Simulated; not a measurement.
**Zn started midway between two neighbours in rocksalt LiCl, 65 atoms, charge 0**

The calculation used DFT, r2SCAN, PAW, plane waves.

Input file:

```yaml
crystal:
  lattice:
    - [10.132709, 0.000000, 0.000000]
    - [0.000000, 10.132709, 0.000000]
    - [0.000000, 0.000000, 10.132709]
  atoms:
    - { symbol: Cl, position: [0.245365, 0.000661, 0.999866] }
    - { symbol: Cl, position: [0.243077, 0.002356, 0.499600] }
    - { symbol: Cl, position: [0.242924, 0.500578, 0.997299] }
    - { symbol: Cl, position: [0.211356, 0.499448, 0.502396] }
    - { symbol: Cl, position: [0.748609, 0.002150, 0.997711] }
    - { symbol: Cl, position: [0.753562, 0.998122, 0.499089] }
    - { symbol: Cl, position: [0.753793, 0.500698, 0.000786] }
    - { symbol: Cl, position: [0.768865, 0.499432, 0.500274] }
    - { symbol: Cl, position: [0.995872, 0.249382, 0.998034] }
    - { symbol: Cl, position: [0.999473, 0.244565, 0.499212] }
    - { symbol: Cl, position: [0.997359, 0.752621, 0.999620] }
    - { symbol: Cl, position: [0.995017, 0.755157, 0.499315] }
    - { symbol: Cl, position: [0.497145, 0.244272, 0.001301] }
    - { symbol: Cl, position: [0.499463, 0.227114, 0.501165] }
    - { symbol: Cl, position: [0.497280, 0.755192, 0.996926] }
    - { symbol: Cl, position: [0.499244, 0.783998, 0.501174] }
    - { symbol: Cl, position: [0.997626, 0.000671, 0.247402] }
    - { symbol: Cl, position: [0.995611, 0.002230, 0.750702] }
    - { symbol: Cl, position: [0.995441, 0.500546, 0.244961] }
    - { symbol: Cl, position: [0.999177, 0.500672, 0.755725] }
    - { symbol: Cl, position: [0.497447, 0.002426, 0.244979] }
    - { symbol: Cl, position: [0.497042, 0.998013, 0.755584] }
    - { symbol: Cl, position: [0.500263, 0.499694, 0.212664] }
    - { symbol: Cl, position: [0.498229, 0.499534, 0.770198] }
    - { symbol: Cl, position: [0.248315, 0.252988, 0.250349] }
    - { symbol: Cl, position: [0.246485, 0.250170, 0.749771] }
    - { symbol: Cl, position: [0.248925, 0.748938, 0.250918] }
    - { symbol: Cl, position: [0.247345, 0.750442, 0.748099] }
    - { symbol: Cl, position: [0.748015, 0.249986, 0.248420] }
    - { symbol: Cl, position: [0.740768, 0.257335, 0.742541] }
    - { symbol: Cl, position: [0.745972, 0.750375, 0.249381] }
    - { symbol: Cl, position: [0.747655, 0.751229, 0.749689] }
    - { symbol: Li, position: [0.997460, 0.000487, 0.999561] }
    - { symbol: Li, position: [0.999295, 0.998585, 0.498520] }
    - { symbol: Li, position: [0.999243, 0.501492, 0.001134] }
    - { symbol: Li, position: [0.991121, 0.500873, 0.497380] }
    - { symbol: Li, position: [0.496485, 0.998645, 0.001293] }
    - { symbol: Li, position: [0.496011, 0.004717, 0.498141] }
    - { symbol: Li, position: [0.495810, 0.501969, 0.992421] }
    - { symbol: Li, position: [0.599306, 0.398178, 0.600982] }
    - { symbol: Li, position: [0.245551, 0.251071, 0.001413] }
    - { symbol: Li, position: [0.247999, 0.253741, 0.499210] }
    - { symbol: Li, position: [0.247511, 0.750558, 0.999282] }
    - { symbol: Li, position: [0.243439, 0.753859, 0.499859] }
    - { symbol: Li, position: [0.746648, 0.251244, 0.000318] }
    - { symbol: Li, position: [0.767021, 0.230175, 0.484777] }
    - { symbol: Li, position: [0.746814, 0.752564, 0.001105] }
    - { symbol: Li, position: [0.744723, 0.750599, 0.498609] }
    - { symbol: Li, position: [0.247858, 0.000858, 0.249968] }
    - { symbol: Li, position: [0.245225, 0.998709, 0.749120] }
    - { symbol: Li, position: [0.244197, 0.500662, 0.246078] }
    - { symbol: Li, position: [0.246654, 0.501356, 0.747152] }
    - { symbol: Li, position: [0.746939, 0.998637, 0.247247] }
    - { symbol: Li, position: [0.746486, 0.999410, 0.748593] }
    - { symbol: Li, position: [0.744995, 0.501187, 0.248546] }
    - { symbol: Li, position: [0.767293, 0.515046, 0.768960] }
    - { symbol: Li, position: [0.999416, 0.250988, 0.247540] }
    - { symbol: Li, position: [0.998396, 0.251316, 0.748799] }
    - { symbol: Li, position: [0.997194, 0.750495, 0.249717] }
    - { symbol: Li, position: [0.999072, 0.752420, 0.748791] }
    - { symbol: Li, position: [0.497287, 0.253882, 0.249700] }
    - { symbol: Li, position: [0.482928, 0.230207, 0.768927] }
    - { symbol: Li, position: [0.497790, 0.754059, 0.245421] }
    - { symbol: Li, position: [0.496515, 0.750577, 0.746605] }
    - { symbol: Zn, position: [0.466252, 0.528230, 0.467768] }
  symmetry: { detect: false }
kpoints:
  mp_grid: { grid: [1, 1, 1], shift: [0.25, 0.25, 0.25] }
hamiltonian:
  xc: r2scan
scf:
  occupations: { method: fermi_dirac, width: 0.01 }
output:
  forces: true
  eigenvalues: true
  populations: true
  eigenstates: { kpoints: [[0.25, 0.25, 0.25]], e_range: [-6.0, 6.0], localisation: true }
  write_density: true
  write_potential: true
  elf: true
  volumetric_format: npy
```

Launch command:

```sh
dft run in.yaml --threads 8 --pin off --max-ram 13300MiB --runs-dir r --events-out ev --progress --plain
```

Output (machine lines and repeated set-up lines are left out; […] marks rows cut from tables):

```
Pseudopotentials: kind: paw
Functional definition: r2SCAN
  parameter k0 = 0.174
  parameter k1 = 0.065
  parameter a1 = 4.9479
  exchange = r2scan_x(k0 = k0, k1 = k1, a1 = a1)
  correlation = r2scan_c
Crystal: 65 atoms, lattice volume = 1040.343 Å³
Basis set: ecut = 500 eV, 26529 PW (Γ), exchange–correlation on 300×300×300 points (64 copies of the dense FFT grid, shifted against one another)
Bands: 231, of which v1, the nominal top of the filled ones, is band 166 counted from 1 (165 counted from 0)
Symmetry: 1 space group operations
k-points: 1
Non-local potential: Cl, projectors of the file, l = 0: 2, l = 1: 2, l = 2: 2
Non-local potential: Li, projectors of the file, l = 0: 3, l = 1: 2, l = 2: 1
Non-local potential: Zn, projectors of the file, l = 0: 2, l = 1: 2, l = 2: 3, l = 3: 1
PAW form: soft (Blöchl's): semilocal exchange-correlation on the pseudo side does not see the compensation charge
PAW frozen core: Cl, regenerated for the run's functional (the file was generated under x = pbe(κ = 0.804, μ = 0.2195149727645171), c = pbe(β = 0.06672455060314922))
PAW frozen core: Zn, regenerated for the run's functional (the file was generated under x = pbe(κ = 0.804, μ = 0.2195149727645171), c = pbe(β = 0.06672455060314922))
PAW one-centre angular grid: Cl, 302 points (default); XC on 160 Gauss nodes
PAW one-centre angular grid: Li, 302 points (default); XC on 327 of its mesh's 2665 points in the sphere
PAW one-centre angular grid: Zn, 590 points (default); XC on 261 of its mesh's 2673 points in the sphere
Initial density: superposition of atomic densities (neutral atoms: chi_scale 0, normalization atom), corrected by the library's trained network
Initial wavefunctions: pseudopotential atomic-orbital guess
Functional: x = r2scan, c = r2scan; τ floored in thin density (d = 2e-4 eV/Å³)
SCF iter   1: F=—  HF=-44689.694303 eV  |F-HF|=—  |Δ(HF+E_count)|=         —  Δρ=5.45e-3  dr2=4.06e-1  dr2_τ=8.93e-2  ethr=1.77e-3  ⟨swp⟩=7.0  Hψ=1062  notcnv=0  defer=31
preconditioner: auto → Resta (q_TF=auto, 2.255 Å⁻¹)  ε∞=2.8  [insulator: Δε(μ)=3.567 eV  Ē_g=13.986 eV  σ=0.010 eV  W_gap=1.00  n_scr=202 (ndim 8)  ℏωp=18.8 eV  f_vac=0.000  D(μ)=0.00/eV (n_scr^D=0)  ε∞_Penn≈2.8]
SCF iter   2: F=—  HF=-44690.348395 eV  |F-HF|=—  |Δ(HF+E_count)|=   6.54e-1  Δρ=3.07e-3  dr2=9.65e-2  dr2_τ=1.88e-3  ethr=1.22e-4  ⟨swp⟩=3.0  Hψ=380  notcnv=0  defer=59
SCF iter   3: F=—  HF=-44690.326823 eV  |F-HF|=—  |Δ(HF+E_count)|=   2.16e-2  Δρ=1.55e-3  dr2=3.22e-2  dr2_τ=4.51e-4  ethr=2.91e-5  ⟨swp⟩=3.0  Hψ=375  notcnv=0  defer=59
SCF iter   4: F=—  HF=-44690.319736 eV  |F-HF|=—  |Δ(HF+E_count)|=   7.09e-3  Δρ=4.70e-4  dr2=2.04e-3  dr2_τ=1.78e-4  ethr=9.70e-6  ⟨swp⟩=3.0  Hψ=286  notcnv=0  defer=59
SCF iter   5: F=—  HF=-44690.319984 eV  |F-HF|=—  |Δ(HF+E_count)|=   2.47e-4  Δρ=1.20e-4  dr2=1.55e-4  dr2_τ=1.14e-5  ethr=6.14e-7  ⟨swp⟩=2.0  Hψ=371  notcnv=0  defer=59
SCF iter   6: F=—  HF=-44690.320048 eV  |F-HF|=—  |Δ(HF+E_count)|=   6.45e-5  Δρ=2.60e-5  dr2=1.05e-5  dr2_τ=6.31e-7  ethr=4.67e-8  ⟨swp⟩=2.0  Hψ=276  notcnv=0  defer=59
SCF iter   7: F=—  HF=-44690.318503 eV  |F-HF|=—  |Δ(HF+E_count)|=   1.54e-3  Δρ=9.72e-6  dr2=7.92e-7  dr2_τ=3.73e-8  ethr=3.17e-9  ⟨swp⟩=2.0  Hψ=274  notcnv=0  defer=59
SCF iter   8: F=-44690.318504 eV  HF=-44690.318504 eV  |F-HF|=3.35e-8  |Δ(HF+E_count)|=   4.55e-7  Δρ=2.37e-6  dr2=6.50e-8  dr2_τ=9.75e-9  ethr=3.01e-11  ⟨swp⟩=24.0  Hψ=2172  notcnv=0
SCF 1 converged in 8 iterations: F = -44690.318504 eV  dr2 = 6.50e-8
  greatest PAW one-centre occupation: 0.999 electrons in one spin orbital (limit 2), on the Li atom at site 39 (counted from 0), in its partial waves of l = 0
NSCF: frozen V_eff on 1 k-points
SCF converged after 8 iterations
Free energy (F): -44690.318504 eV
Harris-Foulkes:  -44690.318504 eV  (|F-HF|=3.35e-8)
Internal energy: -44690.318504 eV  (E = F + TS)
E sigma→0 (E₀):  -44690.318504 eV
Fermi energy:    7.507758 eV
--- Per-component energies (eV) ---
  E_band       = -3396.336691
  E_kinetic    = 6035.214731
  E_local      = -12233.746831  (includes V_loc(G=0)·N_el)
  E_nonlocal   = 457.479371
  E_hartree    = 3873.287712
  E_xc         = -3830.605204
  E_vxc        = -4895.975422  (∫ρ·V_xc dr)
  E_paw        = -23875.444232  (= ΣΔE_a)
  E_vpaw       = -764.789333  (= ΣTr[D̂ρ^β])
  E_aug_tail   = -0.002285  (compensation charges beyond the density's cutoff)
  E_vtau       = 258.913383  (kinetic-family band-sum trace: ∫τ·v_τ [+ j·A + Jᵃ·Aᵃ] dr)
  E_ewald      = -15111.954129
  E_core_change = -4.547636  (= ΣΔE_core)
  E_smearing   = -0.000000  (= −TS)
  E_closure    = -0.000000  (closes the sum)
  Σ components = -44690.318504   (vs F -44690.318504, Δ=0.00e0)
--- Forces (eV/Å), atoms counted from 1 ---
  atom   1  Cl     0.00130117     0.00310018    -0.00449837
  atom   2  Cl     0.00129921     0.00083849    -0.00548879
  atom   3  Cl     0.00333755     0.00124917     0.00312250
  atom   4  Cl     0.02150511     0.01928077    -0.01528931
  atom   5  Cl    -0.00110655     0.00078560     0.00042600
  atom   6  Cl    -0.00102180     0.01966069    -0.00185699
  atom   7  Cl    -0.00645591     0.00172218    -0.01443572
  atom   8  Cl     0.05052668     0.00236455    -0.00013361
  atom   9  Cl     0.00474586    -0.00115162    -0.00164986
  atom  10  Cl    -0.02395485    -0.00633286    -0.00502120
  atom  11  Cl     0.00285025    -0.00141856    -0.00451025
  atom  12  Cl     0.00421187    -0.00356472    -0.00117501
  atom  13  Cl    -0.00153325     0.00715561    -0.02463434
  atom  14  Cl    -0.00367751    -0.06252617     0.00153163
  atom  15  Cl    -0.00130180    -0.00163967     0.00076652
  atom  16  Cl    -0.01626179    -0.02201996    -0.01221749
  atom  17  Cl     0.00310876     0.00208615     0.00528720
  atom  18  Cl     0.00427175    -0.00113019    -0.00184303
  atom  19  Cl     0.00238573     0.00120710     0.00012866
  atom  20  Cl    -0.02160686     0.00414566    -0.00357968
  atom  21  Cl    -0.00210515    -0.00162982     0.00455531
  atom  22  Cl    -0.00162919     0.02580562    -0.00414343
  atom  23  Cl    -0.01281109     0.00747643     0.02530484
  atom  24  Cl    -0.00179808    -0.00031259     0.06028170
  atom  25  Cl     0.00427101    -0.00152011     0.00193158
  atom  26  Cl     0.01751367    -0.00350438     0.00299095
  atom  27  Cl     0.01429642    -0.01231164     0.01613799
  atom  28  Cl     0.00341846    -0.00355694    -0.00639791
  atom  29  Cl    -0.00654773     0.00587583     0.01510863
  atom  30  Cl     0.00993533    -0.01832780     0.01653744
  atom  31  Cl    -0.00523879    -0.00447300     0.00434603
  atom  32  Cl     0.00348993    -0.00719432     0.00088972
  atom  33  Li     0.00014074     0.00064742    -0.00134583
  atom  34  Li     0.00258745    -0.00154611     0.00183271
  atom  35  Li     0.00206968    -0.00080518     0.00213837
  atom  36  Li    -0.00677884     0.00684908     0.00103045
  atom  37  Li     0.00075377    -0.00193727     0.00158731
  atom  38  Li    -0.00187708     0.00349011    -0.00251519
  atom  39  Li    -0.00080533     0.00102126    -0.00173755
  atom  40  Li    -0.02715339     0.03085955    -0.02976639
  atom  41  Li    -0.00229467     0.00196485    -0.00074286
  atom  42  Li     0.00143549    -0.00440035     0.00248318
  atom  43  Li     0.00021071    -0.00144025     0.00000865
  atom  44  Li    -0.01241942     0.01261409     0.00407668
  atom  45  Li     0.00267099    -0.00016645    -0.00202447
  atom  46  Li    -0.00221635     0.00472508     0.00283621
  atom  47  Li     0.00031513     0.00026134    -0.00281728
  atom  48  Li     0.00382449    -0.00601999     0.00330962
  atom  49  Li     0.00014556     0.00012950    -0.00030016
  atom  50  Li    -0.00266728     0.00080461    -0.00099415
  atom  51  Li    -0.01392067    -0.00391992    -0.01545278
  atom  52  Li     0.00365121    -0.00348702     0.00243206
  atom  53  Li    -0.00013992     0.00005374    -0.00165002
  atom  54  Li     0.00312054    -0.00076749     0.00135174
  atom  55  Li     0.00304802    -0.00072412     0.00499237
  atom  56  Li    -0.00484516    -0.00051500    -0.00771698
  atom  57  Li     0.00010205     0.00233405    -0.00266876
  atom  58  Li    -0.00176088    -0.00109797     0.00146107
  atom  59  Li    -0.00090432    -0.00114827    -0.00040631
  atom  60  Li    -0.00312463     0.00213807    -0.00006324
  atom  61  Li     0.00176916    -0.00391033     0.00172349
  atom  62  Li     0.00099275     0.00390586    -0.00428272
  atom  63  Li     0.00534943     0.01083195    -0.01222573
  atom  64  Li     0.00495879    -0.00380426     0.00356921
  atom  65  Zn     0.00288585     0.00613013    -0.00492843
  max |Σ_I F_I| component: 4.54e-3 eV/Å
--- Band table (eV) ---
  k-point 0: bands = ["-42.9602", "-42.9579", "-42.9471", "-42.9276", "-42.9264", "-42.9246", "-42.8943", "-42.8774", "-42.8773", "-42.8755", "-42.8751", "-42.8730", "-42.8714", "-42.8692", "-42.8679", "-42.8592", "-42.8569", "-42.8564", "-42.8487", "-42.8471", "-42.8409", "-42.8374", "-42.8363", "-42.8353", "-42.7312", "-42.6548", "-42.6520", "-42.6489", "-42.3417", "-42.3386", "-42.3359", "-42.2 …
--- Löwdin populations: 65 sites ---
  site symbol       q [e]
     0     Cl      7.6367
     1     Cl      7.6377
     2     Cl      7.6378
     3     Cl      7.6474
     4     Cl      7.6366
     5     Cl      7.6361
     6     Cl      7.6362
     7     Cl      7.6264
     8     Cl      7.6364
     9     Cl      7.6358
    10     Cl      7.6366
    11     Cl      7.6377
    12     Cl      7.6359
    13     Cl      7.6257
    14     Cl      7.6377
    15     Cl      7.6472
    16     Cl      7.6367
    17     Cl      7.6366
    18     Cl      7.6378
    19     Cl      7.6362
    20     Cl      7.6377
    21     Cl      7.6360
    22     Cl      7.6473
    23     Cl      7.6265
    24     Cl      7.6348
    25     Cl      7.6345
    26     Cl      7.6345
    27     Cl      7.6351
    28     Cl      7.6344
    29     Cl      7.6231
    30     Cl      7.6351
    31     Cl      7.6345
    32     Li      2.3104
    33     Li      2.3121
    34     Li      2.3116
    35     Li      2.3181
    36     Li      2.3122
    37     Li      2.3181
    38     Li      2.3180
    39     Li      2.3945
    40     Li      2.3063
    41     Li      2.3102
    42     Li      2.3067
    43     Li      2.3138
    44     Li      2.3063
    45     Li      2.3037
    46     Li      2.3062
    47     Li      2.3100
    48     Li      2.3065
    49     Li      2.3061
    50     Li      2.3131
    51     Li      2.3109
    52     Li      2.3061
    53     Li      2.3060
    54     Li      2.3108
    55     Li      2.3031
    56     Li      2.3064
    57     Li      2.3063
    58     Li      2.3067
    59     Li      2.3062
    60     Li      2.3102
    61     Li      2.3037
    62     Li      2.3139
    63     Li      2.3100
    64     Zn     11.7011
  spilling = 0.005922 (of n_electrons = 332.000000)
```

Absolute energies hang on the potentials; compare differences alone.

The atoms are those of an earlier PBEsol relaxation. One k point and one spin start were run, so the state needn't be the lowest, and an added charge can sit in a band of the host.

Time: 31 s of wall time on 8 threads of a Platinum 8175M processor, on a host shared with other runs; peak host memory 3.5 GiB.

Hardware: 8 threads of Intel Xeon Platinum 8175M. The machine was shared with other jobs. The program was a development build.
